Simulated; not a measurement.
# CmP: the cost of one run

Computed with an electronic-structure code (DFT PBE+U, scalar-relativistic, plane waves, PAW, unless a step's input says otherwise).

## Step 1: The starting structure

It takes space group F-43m (No. 216, cubic). The conventional cell has a = 6.426 Å, b = 6.426 Å, c = 6.426 Å, α = 90.00°, β = 90.00°, γ = 90.00°. Cm (site symmetry -43m) has 4 P at 2.78 Å as nearest neighbours. P (site symmetry -43m) is surrounded by 4 Cm at 2.78 Å.

Coordinates:

```
CELL_PARAMETERS angstrom
4.54352 0.00000 0.00000
-2.27176 3.93480 0.00000
2.27176 -1.31160 3.70977
ATOMIC_POSITIONS crystal
Cm 0.00000 0.00000 0.00000
P 0.25000 0.75000 0.25000
```

## Step 2: Coarse mesh, to find the state of the open shells

The input, input.yaml:

```yaml
crystal:
  lattice:
    - [4.5435207008, 0.0, 0.0]
    - [-2.2717603504, 3.9348043495, 0.0]
    - [2.2717603504, -1.3116014498, 3.7097691176]
  atoms:
    - { symbol: Cm, position: [0.0, 0.0, 0.0], spin: 7.43 }
    - { symbol: P, position: [0.25, 0.75, 0.25] }
basis:
  ecutwfc: 420
kpoints:
  mp_grid: { grid: [4, 4, 4] }
hamiltonian:
  xc: pbe
  hubbard: { sites: [{ species: Cm, l: f, u_eff: 4.0 }] }
scf:
  occupations: { method: gaussian, width: 0.05 }
output:
  forces: true
  stress: true
  eigenvalues: true
  hubbard: { sites: [{ species: Cm, l: f }] }
  populations: true
magnetization:
  spin_polarized: true
```

Started as:

```bash
dft run input.yaml --threads 4 --pin off --max-ram 10240MiB --backend cpu --events-out ev --progress --plain --runs-dir out
```

What time and memory should one allow on 4 threads of Intel Xeon 6975P-C (Granite Rapids), shared host?

About 1.1 s, with a peak of 0.42 GiB.
